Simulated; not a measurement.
The calculation used DFT PBE, scalar-relativistic, plane waves, PAW. Settings: cutoff 420 eV, Γ-centred meshes spaced at most about 0.3 Å⁻¹, and about 0.25 Å⁻¹ or finer for metals (2π included), Gaussian smearing. No spin polarisation.

All energies are static (0 K, no zero-point motion).

Question: Order these relaxed structures of Ti₃AlB₃ by energy, lowest first, with the energy over the lowest of them.
1.

Space group P3m1 (No. 156). a = 3.087 Å, b = 3.087 Å, c = 10.286 Å, α = 90.00°, β = 90.00°, γ = 120.00°
| atom | site | symmetry | x | y | z |
| --- | --- | --- | --- | --- | --- |
| Ti | 1b | 3m. | 0.3333 | 0.6667 | 0.3139 |
| Ti | 1c | 3m. | 0.6667 | 0.3333 | 0.5582 |
| Ti | 1b | 3m. | 0.3333 | 0.6667 | 0.0056 |
| Al | 1a | 3m. | 0.0000 | 0.0000 | 0.7865 |
| B | 1a | 3m. | 0.0000 | 0.0000 | 0.4428 |
| B | 1c | 3m. | 0.6667 | 0.3333 | 0.1557 |
| B | 1a | 3m. | 0.0000 | 0.0000 | 0.1554 |

2.

Space group P-3m1 (No. 164). a = 3.011 Å, b = 3.011 Å, c = 21.018 Å, α = 90.00°, β = 90.00°, γ = 120.00°
```csv
atom,site,symmetry,x,y,z
Ti,2d,3m.,0.6667,0.3333,0.4477
Ti,2c,3m.,0.0000,0.0000,0.0775
Ti,2c,3m.,0.0000,0.0000,0.7714
Al,2d,3m.,0.6667,0.3333,0.6629
B,2d,3m.,0.6667,0.3333,0.8457
B,2d,3m.,0.3333,0.6667,0.8450
B,2d,3m.,0.3333,0.6667,0.9999
```

3.

Space group P4/mmm (No. 123). a = 3.184 Å, b = 3.184 Å, c = 8.666 Å, α = 90.00°, β = 90.00°, γ = 90.00°
```tsv
atom	site	symmetry	x	y	z
Ti	2h	4mm	0.5000	0.5000	0.2591
Ti	1a	4/mmm	0.0000	0.0000	0.0000
Al	1b	4/mmm	0.0000	0.0000	0.5000
B	2g	4mm	0.0000	0.0000	0.2607
B	1c	4/mmm	0.5000	0.5000	0.0000
```

Answer: 2 (0 meV/atom), 1 (139 meV/atom), 3 (402 meV/atom). Counting B atoms around Al and Ti (those within 1.25 times the shortest such distance or 1.15 times the sum of covalent radii; a plus sign parts nearer from farther groups; the shortest distance is added where it exceeds 1.18 times the sum of covalent radii; a slash parts the counts of unlike sites): cell 2 has Ti 6/12/13 from 6.2 Å, Al 1+3 from 3.8 Å; cell 1 has Ti 3/6/9, Al 2+3 from 3.5 Å; cell 3 has Ti 5/6, Al 2. Cell 2 holds B–B nets (shortest 1.74 Å); cell 1 holds B–B nets (shortest 1.78 Å) (bonds between like non-metal atoms; other contacts aren't counted). All come from invented guesses.

Cells relaxed within their symmetry can be saddle points. Some structure types and database cells were kept out of the candidates from the start, so a known form may be missing.
